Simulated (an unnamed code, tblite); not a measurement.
TePb: GFN2-xTB, run from Python

These are simulated results from tblite 0.8.0, not measurements. The cell was built from a prototype and was relaxed with r2SCAN in plane waves (unnamed code). It may be hypothetical. It is a single sheet, repeated along a and b, with vacuum along c. All runs are without spin polarisation.

The sheet's in-plane cell has a = 4.288 Å, b = 4.288 Å (γ = 120.0°), and its outermost atoms lie 1.68 Å apart along the normal. Pb has 3 Te at 2.99 Å; Te has 3 Pb at 2.99 Å.

tblite solves periodic systems at the zone centre alone, so the script builds a cluster of 3×3×1 conventional cells (18 atoms), which folds in a coarse mesh of k points.

run.py reads:

```python
import json
from ase import Atoms
from ase.build import make_supercell
from ase.units import Bohr, GPa, Hartree
from tblite.interface import Calculator

atoms = Atoms(['Pb', 'Te'],
              cell=[[4.28777, 0.0, -0.0], [-2.143885, 3.713317, 0.0], [-0.0, 0.0, 27.158189]],
              scaled_positions=[[0.333333, 0.666667, 0.271047], [0.666667, 0.333333, 0.332822]],
              pbc=True)
cluster = make_supercell(atoms, [[3, 0, 0], [0, 3, 0], [0, 0, 1]])
calc = Calculator('GFN2-xTB', cluster.numbers, cluster.positions / Bohr, lattice=cluster.cell[:] / Bohr, periodic=cluster.pbc)
calc.set('temperature', 0.02 / Hartree)
calc.set('max-iter', 150)
res = calc.singlepoint()
levels = res.get('orbital-energies') * Hartree
nv = round(res.get('orbital-occupations').sum() / 2)
cells = len(cluster) // len(atoms)
out = {'energy_per_cell': res.get('energy') * Hartree / cells, 'homo': levels[nv - 1], 'lumo': levels[nv],
       'stress': (-res.get('virial') * Hartree / cluster.get_volume() / GPa).tolist(), 'charges': res.get('charges')[:len(atoms)].tolist(), 'electrons': 2 * nv / cells}
json.dump(out, open('results.json', 'w'))
for key, value in out.items():
    print(key, value)
```

Command: `python run.py`.

What it printed:

```
------------------------------------------------------------
  cycle        total energy    energy error   density error
------------------------------------------------------------
      1     -48.46421358368  -4.8476252E+01   3.5930046E-01
      2     -38.90658582709   9.5576278E+00   6.2375099E-01
      3     -49.40836121003  -1.0501775E+01   1.9653224E-01
      4     -49.56331801959  -1.5495681E-01   5.3581130E-02
      5     -49.57406145035  -1.0743431E-02   2.4060278E-02
      6     -49.57553071241  -1.4692621E-03   2.6520758E-03
      7     -49.57557223277  -4.1520360E-05   7.2476238E-04
      8     -49.57557234640  -1.1363051E-07   2.8316742E-04
      9     -49.57557269372  -3.4731606E-07   4.7535673E-05
     10     -49.57557270481  -1.1095480E-08   3.2195617E-05
     11     -49.57557270491  -9.6513020E-11   5.2693953E-06
------------------------------------------------------------

energy_per_cell -149.891116250266
homo -8.506292905573517
lumo -5.057620894097107
stress [[-0.23356084645126454, -4.49692511079629e-06, -1.2483694414735606e-05], [-4.496925110795212e-06, -0.23355685075119945, 6.860109955134754e-06], [-1.2483694414736085e-05, 6.860109955133053e-06, -0.7184857290458351]]
charges [0.061364745735252635, -0.06136716484825752]
electrons 10.0
```

The cycle table is in hartree for the whole cluster, and the lines after it are in eV (the energy for one cell). The printed stress is in GPa and positive in compression, and the pressure is its mean diagonal, here averaged over the vacuum too.

GFN2-xTB gives a gap of 3.45 eV. On the same cell, plane-wave PBE (unnamed code, 12×12×1 k points and the special points) gives a gap of 1.66 eV and r2SCAN a gap of 2.05 eV; on shared hosts these took about 24 and 54 core-seconds on the 2-atom cell. Spin-orbit coupling, left out in all these runs, can cut or reorder the gap by tenths of an eV, up to about 1 eV with Pb or Bi. xTB was fitted to molecules, so gaps, charges and pressures of solids can be far off, and the gap also depends on the size of the cluster.

xTB was fitted mostly to molecules, and a small cluster samples few k points, so gaps, pressures and kinks along a curve can be far from a solid's.

Spin-orbit coupling is left out; in compounds of Pb, Bi, Tl or Hg it can lower a gap by up to about 1 eV, split its edges or invert the bands.
